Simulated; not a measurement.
YSb (zincblende): G0W0 against its settings

YSb (zincblende), relaxed with r2SCAN; one-shot G0W0 without spin-orbit coupling. Simulation only: spin-unpolarised, and no claim that this is the phase found in nature.

```
Y Sb
1.0
     0.00000    3.46826    3.46826
     3.46826    0.00000    3.46826
     3.46826    3.46826    0.00000
Y Sb
1 1
Direct
  0.00000 0.00000 0.00000
  0.25000 0.25000 0.25000
```

Gaps are read over the mesh points alone. G0W0 values are finite-basis, finite-mesh values.

| start | potentials | frequency model | mesh | empty bands | screening cutoff (eV) | Kohn-Sham gap (eV) | G0W0 gap (eV) | rough cost |
| --- | --- | --- | --- | --- | --- | --- | --- | --- |
| PBE | PAW | contour deformation | 4×4×4 | 135 | 80 | 1.46 | 2.09 | 16 core-seconds |
| PBE | PAW | contour deformation | 4×4×4 | 313 | 140 | 1.46 | 2.17 | 80 core-seconds |
| PBE | PAW | contour deformation | 4×4×4 | 576 | 210 | 1.46 | 2.20 | 6 core-minutes |
| PBE | PAW | contour deformation | 6×6×6 | 135 | 80 | 1.46 | 2.09 | 110 core-seconds |
| PBE | PAW | Godby-Needs pole | 4×4×4 | 313 | 140 | 1.46 | 2.16 | 120 core-seconds |
| PBE | norm-conserving | contour deformation | 4×4×4 | 313 | 140 | 1.46 | 2.16 | 2.6 core-minutes |
| HSE06 | PAW | contour deformation | 4×4×4 | 313 | 140 | 2.10 | 2.47 | 3 core-minutes |
| LDA | PAW | contour deformation | 4×4×4 | 313 | 140 | 1.38 | 2.11 | 80 core-seconds |
| r2SCAN | PAW | contour deformation | 4×4×4 | 313 | 140 | 1.75 | 2.32 | 90 core-seconds |

G0W0 moves the gap on the mesh from 1.46 eV (PBE) to 2.20 eV (direct at X). Renormalisation factors Z lie between 0.69 and 0.75.

Raising bands and cutoff together moves the gap by +0.08 eV (80 to 140 eV), then +0.03 eV (140 to 210 eV); the last step is small, which bounds nothing strictly. A 6×6×6 mesh in place of 4×4×4 changes the opening over PBE by 0.00 eV (the gap on the mesh by 0.00 eV). The Godby-Needs plasmon pole differs from contour deformation by -0.01 eV. Norm-conserving potentials (wave cutoff 1088 eV against 420 eV) shift the quasiparticle gap by -0.01 eV and the PBE gap by 0.00 eV. Starting from HSE06 (2.10 eV against PBE's 1.46 eV) gives 2.47 eV, +0.30 eV from G0W0@PBE at the same screening cutoff. Starting from LDA (1.38 eV against PBE's 1.46 eV) gives 2.11 eV, -0.06 eV from G0W0@PBE at the same screening cutoff. Starting from r2SCAN (1.75 eV against PBE's 1.46 eV) gives 2.32 eV, +0.15 eV from G0W0@PBE at the same screening cutoff. r2SCAN runs take a wave cutoff of 500 eV.
